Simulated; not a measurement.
The elements of this relaxed trial crystal are hidden behind letters.

```
lattice vectors (Å)
  -2.1356    2.1356    4.2800
   2.1356   -2.1356    4.2800
   2.1356    2.1356   -4.2800
fractional positions
X 0.7500 0.2500 0.5000
X 0.5000 0.5000 0.0000
X 0.2500 0.7500 0.5000
Z 0.0000 0.0000 0.0000
Q 0.2547 0.2547 0.0000
Q 0.0000 0.5000 0.5000
Q 0.7453 0.7453 0.0000
Q 0.5000 0.0000 0.5000
```

The calculation used an electronic-structure code, DFT PBE, scalar-relativistic, plane waves, PAW. Cutoff 420 eV, Γ-centred 10×10×10 mesh (8-atom cell), Gaussian smearing of 0.02 eV, no spin polarisation.

| Property | Result |
| --- | --- |
| Space group | I4/mmm (No. 139) |
| Conventional cell | a = 4.271 Å, c = 8.560 Å |
| Volume per atom | 9.76 Å³ |
| Density | 4.30 g/cm³ |
| Energy over the elements | −2.337 eV/atom |
| Gap on the 10×10×10 mesh of the 8-atom cell | 2.37 eV |

Energies are uncorrected and count from the elements' standard states at the same level.

**Question.** X is an s-block element of period 3, Z is a d-block element of period 4 and Q is a p-block element of period 2. Which elements are they?

**Answer.** X = Mg, Z = Zn, Q = O, so the formula is Mg3ZnO4. Density times volume gives a mean mass of 4.30 × 9.76/1.6605 = 25.3 u per atom, and this set has 25.3 u. Among the elements that the hints allow, noble gases aside, only these give it. Around Mg on a site of symmetry -4m2 lie 6 O at 2.14 Å; Zn is surrounded by 6 O at 2.14–2.18 Å; O on a site of symmetry 4mm has 5 Mg at 2.10–2.14 Å and 1 Zn at 2.18 Å; 2 more sites not described.

Kohn–Sham gaps at this level usually fall short of measured ones. A structure relaxed within its symmetry needn't be a true minimum.

Wall-clock times with 8 atoms in the input, where recorded: PBE single point, 3.1 s; PBE cell relaxation (2 runs), 27 to 28 s each. They ran on one thread of Intel Xeon 6975P-C (Granite Rapids). Launch command: `dft run input.yaml --threads 1 --pin off --max-ram 2560MiB --backend cpu --events-out ev --progress --plain --runs-dir out`. Each time covers all that its run computed. The hosts were shared, and the program was a development build.
